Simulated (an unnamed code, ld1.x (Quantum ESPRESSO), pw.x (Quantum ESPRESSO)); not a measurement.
## silicon (Si): does the TM potential hold in the solid?

- Element: silicon (Si)
- Generator: ld1.x (Quantum ESPRESSO) 7.5
- Type: norm-conserving Troullier–Martins (Kleinman–Bylander form)
- Functional: LDA (PW92)
- Relativity: scalar-relativistic
- Frozen core: [Ne]
- Valence charge: 4
- Reference configuration: 3s2 3p1.5 (charge +0.5)
- Partial waves: 3s (bound): rc 1.25 bohr; 3p (bound): rc 2.25 bohr; 3d channel at 0.1 Ry: rc 1.75 bohr
- Local potential: the d channel
- Core correction: Bessel-smoothed model core inside 0.85 bohr

Atomic tests: cutoffs needed: 50 Ry and 120 Ry (the cutoffs (Ry, on a coarse ladder) from which the occupation-weighted sum of valence levels, in a spherical-Bessel basis at the reference potential, stays within 10 and 1 mRy of its value at 400 Ry); ghost test: no extra level below or beside the all-electron valence levels (s, p, d, f tested) (spherical-Bessel basis up to 400 Ry, 20 bohr box); largest excitation error: +28 meV (all-electron minus pseudo) for 3s2 3p0, out of 7 test configurations.

Crystal test: diamond Si in pw.x 7.5, no spin, 9³ k-points, Fermi–Dirac smearing 0.01 Ry, cutoffs 145/580 Ry. The reference is all-electron LAPW (unnamed code) with the same functional, mesh and smearing; V0 and B0 come from Birch–Murnaghan fits to the pressures at five volumes. Errors are pseudo minus all-electron; Δ is the rms difference of the E(V) curves that follow from these fits, minima aligned, over ±6 % about the mean V0. Mesh and smearing are coarse, so the numbers serve the comparison and aren't converged zero-temperature values; the lattice is a test structure that the element need not adopt.

All-electron: a0 = 5.400 Å (V0 = 19.69 Å³/atom), B0 = 96.2 GPa.

Q: How far does the potential miss the all-electron equation of state?

A: mean pressure error (GPa): -1.19; a0 (Å): 5.378; a0 error (%): -0.41; B0 error (%): +1.6; Δ (meV/atom): 5.2.

| V (Å³/atom) | P all-electron (GPa) | P pseudo (GPa) |
| --- | --- | --- |
| 18.709 | 5.46 | 4.08 |
| 19.202 | 2.53 | 1.26 |
| 19.694 | -0.03 | -1.22 |
| 20.186 | -2.29 | -3.39 |
| 20.679 | -4.26 | -5.28 |

Q: At the middle volume, how do free energy and pressure move when the wave cutoff is lowered (ecutrho kept at four times it)?

A:

| cutoff (Ry) | shift of F (meV/atom) | shift of P (GPa) |
| --- | --- | --- |
| 65 | +38.9 | -0.04 |
| 87 | +13.5 | -0.40 |
| 116 | +4.2 | +0.12 |

The run at the middle volume (35 k-points, 8 iterations) took about 45 s on one core of a shared host (Neoverse-V1, 64 threads, 503 GiB, load 10).
